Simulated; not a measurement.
## Levels of theory for Ga4BiP3 (ordering on zincblende)

All numbers come from an electronic-structure code. No magnetic order and no zero-point or thermal motion; the cell was built from a prototype and may be hypothetical.

The cell is an ordered 8-atom cell of Ga4BiP3 on the zincblende lattice (P-43m); cell and atoms were relaxed with r2SCAN. Space group P-43m (No. 215), cubic; conventional cell a = 5.672 Å, 22.81 Å³ an atom. P is surrounded by 4 Ga at 2.41 Å; Ga is surrounded by 3 P at 2.41 Å and 1 Bi at 2.61 Å; Bi is surrounded by 4 Ga at 2.61 Å.

```xyz
8
Lattice="5.6718 0.0000 0.0000 0.0000 5.6718 0.0000 0.0000 0.0000 5.6718" Properties=species:S:1:pos:R:3 pbc="T T T"
P     2.8359    0.0000    0.0000
Ga    1.3314    4.3403    4.3403
P     0.0000    2.8359    0.0000
Ga    4.3403    1.3314    4.3403
P     0.0000    0.0000    2.8359
Ga    4.3403    4.3403    1.3314
Bi    2.8359    2.8359    2.8359
Ga    1.3314    1.3314    1.3314
```

Relaxed lattice by functional, symmetry kept:
```
functional  k mesh  a (Å)  volume (Å³/atom)
       PBE   4×4×4  5.737             23.61
    r2SCAN   4×4×4  5.672             22.81
```

Band edges at fixed r2SCAN geometry:
```tsv
level	k mesh	gap (eV)	kind	edges	least direct gap (eV)
PBE	4×4×4	0.02	direct	Γ	0.02
PBE+SOC	4×4×4	0	–	–	–
r2SCAN	4×4×4	0.31	direct	Γ	0.31
HSE06	4×4×4	0.64	direct	Γ	0.64
```
All runs use a smearing of 0.02 eV.
Wave cutoffs: 420 eV, 500 eV (r2SCAN). Gaps under 0.1 eV (PBE) can't be told from a closed one: the bands may be in normal order or already inverted, which a gap's size doesn't show.

HSE06 gives a direct gap of 0.64 eV at Γ. Spin-orbit coupling changes the PBE gap by -0.02 eV, and no gap is left. With so small a gap spin-orbit coupling can invert the bands, which the size of the gap doesn't show: the edges may have crossed and parted again.

The levels disagree on the kind of gap: direct with PBE, r2SCAN, HSE06; zero gap with PBE+SOC.

Only the levels marked +SOC include spin-orbit coupling.

The meshes of the hybrids are coarse, so their gaps aren't converged to the digits shown.

Timing: 6 timed runs behind this (inputs of 8 atoms) took 3.2 to 61 s of wall time each (median 12 s), on 2 threads of AMD EPYC 7R13 (Zen 3), plus one NVIDIA H100 GPU for 2 of the runs. For example: r2SCAN single point, 7.5 s on 2 threads; PBE band structure, 12 s on 2 threads; PBE relaxation, 13 s on 2 threads; r2SCAN relaxation, 31 s on 2 threads; HSE06 single point, 61 s on one NVIDIA H100 GPU, with 2 threads. Each time covers all that its run computed. The hosts were shared, and the program was a development build.
